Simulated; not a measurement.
The calculation used DFT PBE, scalar-relativistic, plane waves, PAW. All cells share a 420 eV cutoff and Γ-centred k meshes spaced at most about 0.3 Å⁻¹ (about 0.25 or finer for metals, 2π included). Spin is collinear in cells that carry moments; the others ran without spin or lost their moments.

All energies are static (0 K, no zero-point motion).

**Question.** Order these relaxed structures of Al2OsN3 by energy, lowest first, with the energy over the lowest of them.
A. (no moments) Space group R-3m (No. 166), trigonal, a = 5.566 Å, c = 7.572 Å. Al has 3 N at 2.02 Å and 1 Os at 2.48 Å; around Os lie 6 N at 2.04 Å and 2 Al at 2.48 Å; N is surrounded by 2 Al at 2.02 Å and 2 Os at 2.04 Å.
B. (no moments) Space group P6/mmm (No. 191), hexagonal, a = 5.149 Å, c = 2.644 Å. Around Al lie 6 N at 1.99 Å, 2 Al at 2.64 Å, 3 Al at 2.97 Å and 3 Os at 2.97 Å; Os is surrounded by 2 Os at 2.64 Å, 12 N at 2.89 Å and 6 Al at 2.97 Å; N has 4 Al at 1.99 Å, 6 N at 2.57–2.64 Å and 4 Os at 2.89 Å.
C. (parallel moments up to 2.3 μB) Space group P4/mmm (No. 123), tetragonal, a = 4.871 Å, c = 4.998 Å. Al is surrounded by 2 Os at 2.44 Å, 4 N at 3.11 Å, 4 Al at 3.44 Å and 4 N at 3.49 Å; Os has 2 N at 1.93 Å and 4 Al at 2.44 Å; N on a site of symmetry 4mm is surrounded by 1 N at 1.14 Å, 1 Os at 1.93 Å, 1 Os at 3.07 Å, 4 Al at 3.11 Å and 4 N at 3.49 Å; around N on a site of symmetry 4/mmm lie 8 Al at 3.49 Å and 8 N at 3.49 Å (long against the sum of covalent radii).

**Answer.** A (0 meV/atom), B (332 meV/atom), C (647 meV/atom). Counting N atoms around Al and Os (those within 1.25 times the shortest such distance or 1.15 times the sum of covalent radii, 1.27 where that leaves under three; a plus sign parts nearer from farther groups; the shortest distance is added where it exceeds 1.18 times the sum of covalent radii): A has Al 3, Os 6; B has Al 6, Os 12 from 2.9 Å; C has Al 4+4 from 3.1 Å, Os 2. C holds N–N pairs as short as in free N₂ molecules (shortest 1.14 Å) (bonds between like non-metal atoms; other contacts aren't counted). All come from invented guesses. Even the lowest of the cells shown lies +0.33 eV/atom against the elements.

These runs have no spin–orbit coupling, which can matter for Os. Another magnetic order may lie lower. Cells relaxed within their symmetry can be saddle points. Some candidate types were left out of the draw beforehand, so a known form may be missing.
